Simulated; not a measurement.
The elements of this relaxed trial crystal are hidden behind letters.

```
lattice vectors (Å)
   3.9260    0.0000    0.0000
   0.0000    3.9260    0.0000
   0.0000    0.0000    3.0426
fractional positions
X 0.5000 0.5000 0.5000
Z 0.0000 0.0000 0.0000
Q 0.5000 0.0000 0.0000
Q 0.0000 0.5000 0.0000
```

These are results of an electronic-structure code, DFT PBE, scalar-relativistic, plane waves, PAW, not measurements. Cutoff 420 eV, Γ-centred 12×12×16 mesh (4-atom cell), Gaussian smearing of 0.10 eV, no spin polarisation.

- Space group: P4/mmm (No. 123)
- Conventional cell: a = 3.926 Å, c = 3.043 Å
- Volume per atom: 11.72 Å³
- Density: 4.28 g/cm³
- Formation energy: −1.17 eV/atom
- Gap on the 12×12×16 mesh of the 4-atom cell: 0 eV (a metal)

Energies are uncorrected and count from the elements' standard states at the same level.

Problem. X is a d-block element of period 4, Z is a d-block element of period 4 and Q is a p-block element of period 2. Which elements are they?

Solution. X = Sc, Z = Ti, Q = N, so the formula is ScTiN2. Density times volume gives a mean mass of 4.28 × 11.72/1.6605 = 30.2 u per atom, and this set has 30.2 u. Sc is surrounded by 8 N at 2.48 Å, 2 Sc at 3.04 Å and 8 Ti at 3.17 Å; around Ti lie 4 N at 1.96 Å, 2 Ti at 3.04 Å and 8 Sc at 3.17 Å; around N lie 2 Ti at 1.96 Å and 4 Sc at 2.48 Å. Swapping Sc and Ti leaves the mass as it is, so only the distances can place them.

Symmetry constrained the relaxation, so the result can be a saddle point. Another cell of ScTiN2 relaxed alike, in P4/mmm, lies 0.61 eV/atom lower, so this cell isn't the stable form at this level.

Wall times with 4 atoms in the input, where recorded: PBE single point, 7.2 s; PBE cell relaxation (3 runs), 28 s to 1.9 min each. They ran on one thread of Arm Neoverse V1. Launch command: `dft run input.yaml --threads 1 --pin off --max-ram 2560MiB --backend cpu --events-out ev --progress --plain --runs-dir out`. This isn't a like-for-like benchmark. The hosts were shared with other jobs. The program was a development build.
